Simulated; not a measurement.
# Dielectric response of ZnSe (110) films, part 5 of 7

Wanted: ε of zincblende ZnSe (110) by finite fields on slabs, and the band edges against the vacuum where run.

Plane-wave DFT, PBE, built-in PAW (the session's first sound run).

So far, gap on the k-mesh (eV): step 2 (relaxing the film, 10 atoms, units 5) 1.72; step 24 (the relaxed film, single point, 18 atoms, units 9) 1.49; step 25 (single point, 18 atoms, units 9, field 0.05 V/Å) 1.48; step 26 (atoms held, 18 atoms, units 9, field -0.05 V/Å) 1.48; step 28 (relaxing the film, 24 atoms, units 12) 1.40.

### 29. The relaxed film, single point, 24 atoms, units 12

The next thickness, treated alike, so that differences show the interior and the faces cancel.

Contents of input.yaml:

```yaml
crystal:
  lattice:
    - [4.00929545, 0.0, 0.0]
    - [0.0, 5.67, 0.0]
    - [0.0, 0.0, 40.0511249713]
  atoms:
    - { symbol: Zn, position: [0.5, 0.5618149829, 0.2315872931] }
    - { symbol: Se, position: [0.0, 0.7636213441, 0.2149238594] }
    - { symbol: Zn, position: [0.0, -0.0138226548, 0.2675677407] }
    - { symbol: Se, position: [0.5, 0.2416131302, 0.2713765603] }
    - { symbol: Zn, position: [0.5, 0.4921240668, 0.3224242032] }
    - { symbol: Se, position: [0.0, 0.7469209893, 0.3206036718] }
    - { symbol: Zn, position: [0.0, -0.0095075156, 0.3719025152] }
    - { symbol: Se, position: [0.5, 0.2439848104, 0.3728819628] }
    - { symbol: Zn, position: [0.5, 0.4919615248, 0.4237735277] }
    - { symbol: Se, position: [0.0, 0.745070048, 0.4232393008] }
    - { symbol: Zn, position: [0.0, -0.0085020322, 0.4742850756] }
    - { symbol: Se, position: [0.5, 0.2447213746, 0.474659889] }
    - { symbol: Zn, position: [0.5, 0.4914979638, 0.5257149247] }
    - { symbol: Se, position: [0.0, 0.7447213706, 0.5253401073] }
    - { symbol: Zn, position: [0.0, -0.0080384876, 0.5762264726] }
    - { symbol: Se, position: [0.5, 0.2450700381, 0.5767606964] }
    - { symbol: Zn, position: [0.5, 0.4904924688, 0.6280974856] }
    - { symbol: Se, position: [0.0, 0.7439847967, 0.6271180359] }
    - { symbol: Zn, position: [0.0, -0.0078759478, 0.6775757976] }
    - { symbol: Se, position: [0.5, 0.2469209758, 0.6793963283] }
    - { symbol: Zn, position: [0.5, 0.4861773334, 0.7324322608] }
    - { symbol: Se, position: [0.0, 0.741613118, 0.7286234406] }
    - { symbol: Zn, position: [0.0, 0.06181497, 0.7684127084] }
    - { symbol: Se, position: [0.5, 0.2636213318, 0.7850761421] }
kpoints:
  mp_grid: { grid: [8, 6, 1] }
hamiltonian:
  xc: pbe
scf:
  occupations: { method: fixed }
  convergence: { dr2_threshold: 1.0e-09 }
efield:
  axis: 3
  dipole_correction: true
  ramp_position: 0.97
  ramp_width: 0.06
output:
  eigenvalues: true
  write_potential: true
  write_density: true
  volumetric_format: npy
```

The run is started by

```console
dft run input.yaml --threads 16 --pin off --max-ram 32768MiB --backend cpu --events-out ev --progress --plain --runs-dir out
```

Numbers of over 12 decimals in the logs are rounded to 6 here.

What it wrote:

```text
[...]
Crystal: 24 atoms, lattice volume = 910.470 Å³
Basis set: ecut = 420 eV, 17867 PW (Γ)
Bands: 202, of which v1, the nominal top of the filled ones, is band 168 counted from 1 (167 counted from 0)
Symmetry: 2 space group operations
k-points: 20 of 48 (time reversal used)
[...]
k-point 0: bands = [... 164 lower, 1.7069, 1.7271, 1.7908, 1.8307, 3.2323, 3.7332, 4.2908, 4.7683, ... 30 higher]
  k-point 1: bands = [... 164 lower, 1.5740, 1.5841, 1.6281, 1.6479, 3.8895, 4.0612, 4.3374, 4.6302, ... 30 higher]
  k-point 2: bands = [... 164 lower, 1.2455, 1.2461, 1.2783, 1.2943, 4.5126, 4.5391, 4.6393, 4.6685, ... 30 higher]
  k-point 19: bands = [... 164 lower, 0.8693, 0.8694, 1.0356, 1.0356, 4.3656, 4.3656, 4.7983, 4.7983, ... 30 higher]
[key lines of the parts left out:]
SCF converged after 11 iterations
Free energy (F): -105473.514627 eV
Fermi energy:    1.830651 eV
Dipole field:    D = 0.000001 V/Å  (p = 0.000005 e·Å, saw-weighted, corrected)
Work function:   Φ+ = 5.5927 eV   Φ− = 5.5928 eV
```

It took 52 s on 16 threads of Arm Neoverse V2, shared host; peak memory 13 GiB.

The gap is 1.40 eV, with the valence edge 5.59 eV and the conduction edge 4.19 eV under the upper vacuum level.

### 30. Atoms held, 24 atoms, units 12, field 0.05 V/Å

input.yaml, as its differences from that of step 29:

```diff
@@ -36,3 +36,3 @@
   occupations: { method: fixed }
-  convergence: { dr2_threshold: 1.0e-09 }
+  convergence: { dr2_threshold: 1.0e-10 }
 efield:
@@ -42,4 +42,4 @@
   ramp_width: 0.06
+  amplitude: 0.05
 output:
-  eigenvalues: true
   write_potential: true
```

What it wrote:

```text
[...]
Crystal: 24 atoms, lattice volume = 910.470 Å³
Basis set: ecut = 420 eV, 17867 PW (Γ)
Bands: 202, of which v1, the nominal top of the filled ones, is band 168 counted from 1 (167 counted from 0)
Symmetry: 2 space group operations
k-points: 20 of 48 (time reversal used)
[...]
k-point 0: bands = [... 164 lower, 1.7003, 1.7324, 1.7815, 1.8558, 3.2287, 3.7335, 4.2905, 4.7660, ... 30 higher]
  k-point 1: bands = [... 164 lower, 1.5626, 1.5932, 1.6155, 1.6845, 3.8785, 4.0661, 4.3382, 4.6289, ... 30 higher]
  k-point 2: bands = [... 164 lower, 1.2317, 1.2596, 1.3122, 1.3326, 4.4896, 4.5348, 4.6441, 4.6704, ... 30 higher]
  k-point 19: bands = [... 164 lower, 0.8586, 0.8915, 0.9871, 1.0899, 4.3398, 4.3838, 4.7925, 4.8069, ... 30 higher]
[key lines of the parts left out:]
SCF converged after 16 iterations
Free energy (F): -105473.518021 eV
Fermi energy:    1.855761 eV
Dipole field:    D = 0.026979 V/Å  (p = 0.135745 e·Å, saw-weighted, corrected)
```

Run time: 63 s. Hardware: 16 threads; peak memory 13 GiB.

The dipole is 0.136 e·Å, and the gap on the mesh 1.373 eV.

### 31. Single point, 24 atoms, units 12, field -0.05 V/Å

input.yaml, as its differences from that of step 30:

```diff
@@ -42,3 +42,3 @@
   ramp_width: 0.06
-  amplitude: 0.05
+  amplitude: -0.05
 output:
```

What it wrote:

```text
[...]
Crystal: 24 atoms, lattice volume = 910.470 Å³
Basis set: ecut = 420 eV, 17867 PW (Γ)
Bands: 202, of which v1, the nominal top of the filled ones, is band 168 counted from 1 (167 counted from 0)
Symmetry: 2 space group operations
k-points: 20 of 48 (time reversal used)
[...]
k-point 0: bands = [... 164 lower, 1.7003, 1.7324, 1.7815, 1.8558, 3.2287, 3.7335, 4.2905, 4.7660, ... 30 higher]
  k-point 1: bands = [... 164 lower, 1.5626, 1.5932, 1.6155, 1.6845, 3.8785, 4.0661, 4.3382, 4.6289, ... 30 higher]
  k-point 2: bands = [... 164 lower, 1.2317, 1.2596, 1.3122, 1.3326, 4.4896, 4.5348, 4.6441, 4.6704, ... 30 higher]
  k-point 19: bands = [... 164 lower, 0.8586, 0.8915, 0.9871, 1.0899, 4.3398, 4.3838, 4.7925, 4.8069, ... 30 higher]
[key lines of the parts left out:]
SCF converged after 16 iterations
Free energy (F): -105473.518021 eV
Fermi energy:    1.855761 eV
Dipole field:    D = -0.026978 V/Å  (p = -0.135743 e·Å, saw-weighted, corrected)
```

Wall time 62 s (16 threads); peak memory 13 GiB; 16 min of CPU time.

The dipole is -0.136 e·Å, and the gap on the mesh 1.373 eV.

### 32. Response with the atoms held, 24 atoms, units 12

This step: plane-wave DFT, PBE, built-in PAW; response to a field along the normal, atoms held.

Local field over the applied field, running mean. From the potentials at -0.05 and 0.05 V/Å; running mean over 2.005 Å, taken twice. Local field over applied field against z:

z (Å), local field over applied field and a bar from the least value:
```
        4      0.999 ##############################
        6      0.930 ############################
        8      0.435 ###########
       10      0.132 
       12      0.137 
       14      0.136 
       16      0.136 
       18      0.136 
       20      0.135 
       22      0.136 
       24      0.136 
       26      0.136 
       28      0.137 
       30      0.131 
       32      0.420 ##########
       34      0.924 ###########################
```

The induced dipole is that of a conductor 21.61 Å thick.

### 33. Field on, atoms free, 24 atoms, units 12, field 0.05 V/Å

This step: plane-wave DFT, PBE, built-in PAW.

The same pair of relaxations in the field for this thickness.

input.yaml, as its differences from that of step 31:

```diff
@@ -42,3 +42,6 @@
   ramp_width: 0.06
-  amplitude: -0.05
+  amplitude: 0.05
+relax:
+  f_tol: 0.0006
+  max_steps: 70
 output:
```

What it wrote:

```text
[...]
Crystal: 24 atoms, lattice volume = 910.470 Å³
Basis set: ecut = 420 eV, 17867 PW (Γ), exchange–correlation on 54×80×540 points (8 copies of the dense FFT grid, shifted against one another)
Bands: 202, of which v1, the nominal top of the filled ones, is band 168 counted from 1 (167 counted from 0)
Symmetry: 2 space group operations
k-points: 20 of 48 (time reversal used)
[...]
- { symbol: Se, position: [0.5, 0.245050, 0.576734] }
    - { symbol: Zn, position: [0.5, 0.490484, 0.628117] }
    - { symbol: Se, position: [0, 0.743960, 0.627095] }
    - { symbol: Zn, position: [0, -0.00786254, 0.677596] }
    - { symbol: Se, position: [0.5, 0.246914, 0.679367] }
    - { symbol: Zn, position: [0.5, 0.486212, 0.732454] }
    - { symbol: Se, position: [0, 0.741644, 0.728599] }
    - { symbol: Zn, position: [0, 0.061849, 0.768435] }
    - { symbol: Se, position: [0.5, 0.263681, 0.785051] }
[key lines of the parts left out:]
SCF converged after 7 iterations
Free energy (F): -105473.517501 eV
Fermi energy:    1.843707 eV
Dipole field:    D = 0.028237 V/Å  (p = 0.142077 e·Å, saw-weighted, corrected)
```

Wall time 1.8 min (16 threads); peak memory 13 GiB; 29 min of CPU time.

The relaxation took 3 steps and lowered the energy by 1.6e-4 eV; the largest force on the free atoms ends at 4.5e-4 eV/Å.

The dipole is 0.142 e·Å, and the gap on the mesh 1.387 eV.

### 34. Relaxing in the field, 24 atoms, units 12, field -0.05 V/Å

The opposite sign, again from the field-free geometry; the difference of the two cancels what relaxes without a field.

input.yaml, as its differences from that of step 33:

```diff
@@ -42,3 +42,3 @@
   ramp_width: 0.06
-  amplitude: 0.05
+  amplitude: -0.05
 relax:
```

What it wrote:

```text
[...]
Crystal: 24 atoms, lattice volume = 910.470 Å³
Basis set: ecut = 420 eV, 17867 PW (Γ), exchange–correlation on 54×80×540 points (8 copies of the dense FFT grid, shifted against one another)
Bands: 202, of which v1, the nominal top of the filled ones, is band 168 counted from 1 (167 counted from 0)
Symmetry: 2 space group operations
k-points: 20 of 48 (time reversal used)
[...]
- { symbol: Se, position: [0.5, 0.245063, 0.576786] }
    - { symbol: Zn, position: [0.5, 0.490490, 0.628074] }
    - { symbol: Se, position: [0, 0.743983, 0.627138] }
    - { symbol: Zn, position: [0, -0.00787242, 0.677549] }
    - { symbol: Se, position: [0.5, 0.246914, 0.679423] }
    - { symbol: Zn, position: [0.5, 0.486179, 0.732404] }
    - { symbol: Se, position: [0, 0.741585, 0.728640] }
    - { symbol: Zn, position: [0, 0.061814, 0.768385] }
    - { symbol: Se, position: [0.5, 0.263564, 0.785095] }
[key lines of the parts left out:]
SCF converged after 7 iterations
Free energy (F): -105473.517501 eV
Fermi energy:    1.843834 eV
Dipole field:    D = -0.028232 V/Å  (p = -0.142052 e·Å, saw-weighted, corrected)
```

Wall time 2.2 min (16 threads); peak memory 13 GiB.

The relaxation took 4 steps and lowered the energy by 1.6e-4 eV; the largest force on the free atoms ends at 5.1e-4 eV/Å.

The dipole is -0.142 e·Å, and the gap on the mesh 1.387 eV.

### 35. Response with the atoms relaxed, 24 atoms, units 12

This step: plane-wave DFT, PBE, built-in PAW; response to a field along the normal, atoms relaxed.

Local field over the applied field, running mean. From the potentials at -0.05 and 0.05 V/Å; running mean over 2.005 Å, taken twice. The local field over applied field by z:

| z (Å) | local field over applied field |
| --- | --- |
| 4 | 0.999 |
| 5 | 0.989 |
| 6 | 0.919 |
| 7 | 0.742 |
| 8 | 0.456 |
| 9 | 0.165 |
| 10 | 0.0477 |
| 11 | 0.0877 |
| 12 | 0.118 |
| 13 | 0.0981 |
| 14 | 0.0850 |
| 15 | 0.0913 |
| 16 | 0.0968 |
| 17 | 0.0924 |
| 18 | 0.0899 |
| 19 | 0.0922 |
| 20 | 0.0945 |
| 21 | 0.0926 |
| 22 | 0.0898 |
| 23 | 0.0917 |
| 24 | 0.0970 |
| 25 | 0.0924 |
| 26 | 0.0846 |
| 27 | 0.0961 |
| 28 | 0.117 |
| 29 | 0.0918 |
| 30 | 0.0471 |
| 31 | 0.152 |
| 32 | 0.440 |
| 33 | 0.730 |
| 34 | 0.912 |
| 35 | 0.988 |

The induced dipole is that of a conductor 22.62 Å thick.

### 36. Relaxing the film, 32 atoms, units 16

This step: plane-wave DFT, PBE, built-in PAW.

System of this step: ZnSe (110), 16 units. The cell holds 32 atoms: 16 Zn and 16 Se. Its edges and angles: a = 4.009 Å, b = 5.670 Å, c = 48.070 Å, α = 90.0°, β = 90.0°, γ = 90.0°. It derives from ZnSe (zincblende ZnSe). Vacuum lies along c.

The next thickness, treated alike, so that differences show the interior and the faces cancel.

Contents of input.yaml:

```yaml
crystal:
  lattice:
    - [4.00929545, 0.0, 0.0]
    - [0.0, 5.67, 0.0]
    - [0.0, 0.0, 48.06971587]
  atoms:
    - { symbol: Zn, position: [0.5, 0.5, 0.1872280673] }
    - { symbol: Se, position: [0.0, 0.75, 0.1872280673] }
    - { symbol: Zn, position: [0.0, 0.0, 0.2289309917] }
    - { symbol: Se, position: [0.5, 0.25, 0.2289309917] }
    - { symbol: Zn, position: [0.5, 0.5, 0.2706339161] }
    - { symbol: Se, position: [0.0, 0.75, 0.2706339161] }
    - { symbol: Zn, position: [0.0, 0.0, 0.3123368404] }
    - { symbol: Se, position: [0.5, 0.25, 0.3123368404] }
    - { symbol: Zn, position: [0.5, 0.5, 0.3540397648] }
    - { symbol: Se, position: [0.0, 0.75, 0.3540397648] }
    - { symbol: Zn, position: [0.0, 0.0, 0.3957426891] }
    - { symbol: Se, position: [0.5, 0.25, 0.3957426891] }
    - { symbol: Zn, position: [0.5, 0.5, 0.4374456135] }
    - { symbol: Se, position: [0.0, 0.75, 0.4374456135] }
    - { symbol: Zn, position: [0.0, 0.0, 0.4791485378] }
    - { symbol: Se, position: [0.5, 0.25, 0.4791485378] }
    - { symbol: Zn, position: [0.5, 0.5, 0.5208514622] }
    - { symbol: Se, position: [0.0, 0.75, 0.5208514622] }
    - { symbol: Zn, position: [0.0, 0.0, 0.5625543865] }
    - { symbol: Se, position: [0.5, 0.25, 0.5625543865] }
    - { symbol: Zn, position: [0.5, 0.5, 0.6042573109] }
    - { symbol: Se, position: [0.0, 0.75, 0.6042573109] }
    - { symbol: Zn, position: [0.0, 0.0, 0.6459602352] }
    - { symbol: Se, position: [0.5, 0.25, 0.6459602352] }
    - { symbol: Zn, position: [0.5, 0.5, 0.6876631596] }
    - { symbol: Se, position: [0.0, 0.75, 0.6876631596] }
    - { symbol: Zn, position: [0.0, 0.0, 0.7293660839] }
    - { symbol: Se, position: [0.5, 0.25, 0.7293660839] }
    - { symbol: Zn, position: [0.5, 0.5, 0.7710690083] }
    - { symbol: Se, position: [0.0, 0.75, 0.7710690083] }
    - { symbol: Zn, position: [0.0, 0.0, 0.8127719327] }
    - { symbol: Se, position: [0.5, 0.25, 0.8127719327] }
kpoints:
  mp_grid: { grid: [8, 6, 1] }
hamiltonian:
  xc: pbe
scf:
  occupations: { method: fixed }
  convergence: { dr2_threshold: 1.0e-09 }
efield:
  axis: 3
  dipole_correction: true
  ramp_position: 0.97
  ramp_width: 0.06
relax:
  f_tol: 0.003
  max_steps: 100
output:
  write_potential: true
  write_density: true
  volumetric_format: npy
```

What it wrote:

```text
[...]
Crystal: 32 atoms, lattice volume = 1092.755 Å³
Basis set: ecut = 420 eV, 21479 PW (Γ), exchange–correlation on 54×80×648 points (8 copies of the dense FFT grid, shifted against one another)
Bands: 269, of which v1, the nominal top of the filled ones, is band 224 counted from 1 (223 counted from 0)
Symmetry: 2 space group operations
[...]
- { symbol: Se, position: [0.0, 0.745660, 0.690940] }
    - { symbol: Zn, position: [0.0, -0.0061527, 0.732975] }
    - { symbol: Se, position: [0.500000, 0.248631, 0.734477] }
    - { symbol: Zn, position: [0.500000, 0.487900, 0.778666] }
    - { symbol: Se, position: [0.0, 0.743316, 0.775502] }
    - { symbol: Zn, position: [0.0, 0.063542, 0.808652] }
    - { symbol: Se, position: [0.500000, 0.265358, 0.822531] }
[key lines of the parts left out:]
SCF converged after 6 iterations
Free energy (F): -140631.646166 eV
Fermi energy:    2.657718 eV
Dipole field:    D = 0.000000 V/Å  (p = 0.000001 e·Å, saw-weighted, corrected)
Work function:   Φ+ = 5.5891 eV   Φ− = 5.5891 eV
```

The job ended after 8.3 min (16 threads; peak memory 20 GiB).

Running mean over 2.005 Å of the planar mean; the ramp of the sawtooth is left out. The electron's electrostatic potential energy less the highest filled level by z:

z (Å), electron's electrostatic potential energy less the highest filled level (eV) and a bar from the least value:
```
        4       5.59 ##############################
        6       5.54 ##############################
        8       1.57 ###############
       10      -2.54 
       12      -1.29 #####
       14      -1.54 ####
       16      -1.44 ####
       18      -1.50 ####
       20      -1.47 ####
       22      -1.48 ####
       24      -1.47 ####
       26      -1.48 ####
       28      -1.47 ####
       30      -1.50 ####
       32      -1.45 ####
       34      -1.54 ####
       36      -1.31 #####
       38      -2.54 
       40       1.28 ##############
       42       5.53 ##############################
       44       5.59 ##############################
```

The relaxation took 9 steps and lowered the energy by 1.0 eV; the largest force on the free atoms ends at 4.0e-4 eV/Å.

The gap is 1.33 eV, with the valence edge 5.59 eV and the conduction edge 4.26 eV under the upper vacuum level.

### 37. Comparing the runs

Times are for 16 threads of Arm Neoverse V2, shared host. The runs compared:

| no. | units | gap by band count (eV) | ionisation energy, upper face (eV) | electron affinity, upper face (eV) | time | memory (GiB) |
| --- | --- | --- | --- | --- | --- | --- |
| 1 | 5 | 1.725 | 5.612 | 3.887 | 41 s | 3.9 |
| 2 | 6 | 1.648 | 5.618 | 3.969 | 56 s | 4.9 |
| 3 | 8 | 1.533 | 5.604 | 4.071 | 98 s | 7.1 |
| 4 | 9 | 1.491 | 5.599 | 4.108 | 1.8 min | 8.4 |
| 5 | 12 | 1.402 | 5.593 | 4.191 | 3.8 min | 13 |
| 6 | 16 | 1.331 | 5.589 | 4.259 | 8.3 min | 20 |

The valence density, planar mean (5) oscillates, so the rows of the table below give means over windows of 2 Å about each position, cut where the curve ends. Its maxima inside the range that stand out by 2 % of the span (Å: e/Å³): 8.8: 0.940, 9.4: 0.863, 11.0: 1.50, 13.0: 1.57, 15.0: 1.50, 16.6: 0.863, 17.2: 0.940. Its minima: 9.1: 0.748, 10.1: 0.228, 12.0: 0.166, 14.0: 0.166, 15.9: 0.228, 16.9: 0.748.

The runs together. Table of valence density, planar mean by z; means over each step:

| z (Å) | 5 (e/Å³) | 6 (e/Å³) | 8 (e/Å³) | 9 (e/Å³) | 12 (e/Å³) | 16 (e/Å³) |
| --- | --- | --- | --- | --- | --- | --- |
| 4 | 3.6e-6 | 4.0e-6 | 4.4e-6 | 4.7e-6 | 5.5e-6 | 6.9e-6 |
| 6 | 0.00122 | 0.00137 | 0.00150 | 0.00158 | 0.00189 | 0.00237 |
| 8 | 0.301 | 0.309 | 0.324 | 0.331 | 0.353 | 0.382 |
| 10 | 0.667 | 0.668 | 0.681 | 0.685 | 0.700 | 0.709 |
| 12 | 0.564 | 0.568 | 0.568 | 0.573 | 0.574 | 0.582 |
| 14 | 0.565 | 0.585 | 0.584 | 0.585 | 0.585 | 0.589 |
| 16 | 0.672 | 0.570 | 0.584 | 0.583 | 0.587 | 0.590 |
| 18 | 0.308 | 0.674 | 0.587 | 0.586 | 0.585 | 0.585 |
| 20 | 0.00129 | 0.318 | 0.573 | 0.586 | 0.585 | 0.586 |
| 22 | 3.8e-6 | 0.00146 | 0.687 | 0.571 | 0.583 | 0.584 |
| 24 | 0 | 4.2e-6 | 0.336 | 0.696 | 0.589 | 0.586 |

[end of part 5 of 7]

[Logs are printed without paths, hosts, clocks, repeated set-up lines and the standing remarks that a program may print on its own settings, such as how far it seeks lower states.]

[Hosts, paths, dates, database ids (printed as entryN), source tags and the programs' standing remarks are cut or masked in the printed files.]

[Maps of the electrostatic potential energy from the program leave out the sawtooth potential of an applied field or a dipole correction, so their vacuum need not be flat; planar profiles and work functions include it.]
